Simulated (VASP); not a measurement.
Runs of VASP 6.6.1 on LaAs. All rows change the cell; the cell of one of them follows. It takes space group I-4m2 (No. 119, tetragonal). The conventional cell has a = 4.809 Å, b = 4.809 Å, c = 6.761 Å, α = 90.00°, β = 90.00°, γ = 90.00°. La (site symmetry -4m2) has 4 As at 2.94 Å as nearest neighbours. As (site symmetry -4m2) has 4 La at 2.94 Å as nearest neighbours. The cell was built by a generator and needn't be a form met in nature.

```csv
level,cell,k mesh,exchange at q = 0,grid for exact exchange (PRECFOCK),screening parameter,gap on the mesh (eV),pressure (GPa)
r2SCAN,uniaxial_z strain -0.6%,6 × 6 × 6,-,-,-,1.69,(a)
r2SCAN,epitaxial_xy strain -1.2%,6 × 6 × 6,-,-,-,(b),0.1
HSE06,uniaxial_z strain -0.6%,4 × 4 × 4,truncated,Normal,0.2079 1/A,1.99,0.0
r2SCAN,uniaxial_x strain +1.1%,6 × 6 × 6,-,-,-,1.69,-0.5
```

Alike in all rows: task single point; potentials or basis VASP PAW PBE potentials, release 64 (La, As); no spin polarisation; cutoff (eV) 520; smearing gaussian 0.01 eV.

**Question.** Estimate the missing entries.

**Answer.** (a) 0.2; (b) 1.63.

Caveats: the PAW data sets were made with another functional, which shifts forces and pressure a little; spin-orbit coupling is left out, which moves the levels of the heavy elements.

A k mesh can miss the band edges, and the runs leave out spin-orbit coupling on As, La.

Wall times with 2 atoms in the input: r2SCAN single point (3 runs), 3.4 to 3.7 min each; HSE06 single point, 23 min. They ran on one MPI rank of AMD EPYC 7R13 (Zen 3). Launch command: `mpirun -np 1 vasp_std > vasp.out`. This isn't a like-for-like benchmark. The hosts were shared with other jobs, which can slow a run.
